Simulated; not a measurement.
# Structure types of CdTe compared at 0.0013 GPa

Structure types of CdTe are relaxed in primitive cells with their symmetry kept at 0.0013 GPa, on PAW files; LAPW relaxes the small cells further and takes the PAW cell for the others (marked *). The enthalpy is E + pV at zero temperature, without zero-point motion. Only the types listed were tried, and differences under about 5 meV/atom are mesh noise. The real phase may be another.

All numbers are PBE results (scalar-relativistic) from the program, with Fermi–Dirac smearing of 0.05 eV, no spin polarisation. Methods: LAPW: all electrons, basis error target 0.5 meV/atom; PAW: frozen-core files, cutoff 420 eV.

k meshes: rocksalt 12×12×12, CsCl 12×12×12, zincblende 11×11×11, wurtzite 8×8×5, NiAs 9×9×5.

Spin–orbit coupling is left out, which matters for the heavy atoms.

Which type is lowest in enthalpy, and by how much?

zincblende, 4 meV/atom below wurtzite, which is within the noise of the k meshes. The whole table:

```tsv
start type	ends as	a, b, c (Å)	V (Å³/atom)	H − H(lowest), LAPW (meV/atom)	same, PAW
rocksalt	rocksalt, Fm-3m	6.124, 6.124, 6.124	28.71	179.7	179.9
CsCl	CsCl, Pm-3m	3.783, 3.783, 3.783	27.07	539.4	539.9
zincblende	zincblende, F-43m	6.618, 6.618, 6.618	36.24	0.0	0.0
wurtzite*	wurtzite, P6_3mc	4.675, 4.675, 7.666	36.27	3.9	3.9
NiAs*	NiAs, P6_3/mmc	4.333, 4.333, 7.152	29.07	201.9	202.1
```

Run times: 10 timed runs behind this (inputs of 2 to 4 atoms) took 8.3 s to 1.7 min of wall time each (median 42 s), on one thread of Arm Neoverse V2. Launch command: `dft run input.yaml --threads 1 --pin off --max-ram 3584MiB --backend cpu --events-out ev --progress --plain --runs-dir out`. The hosts were shared, and the program was a development build.
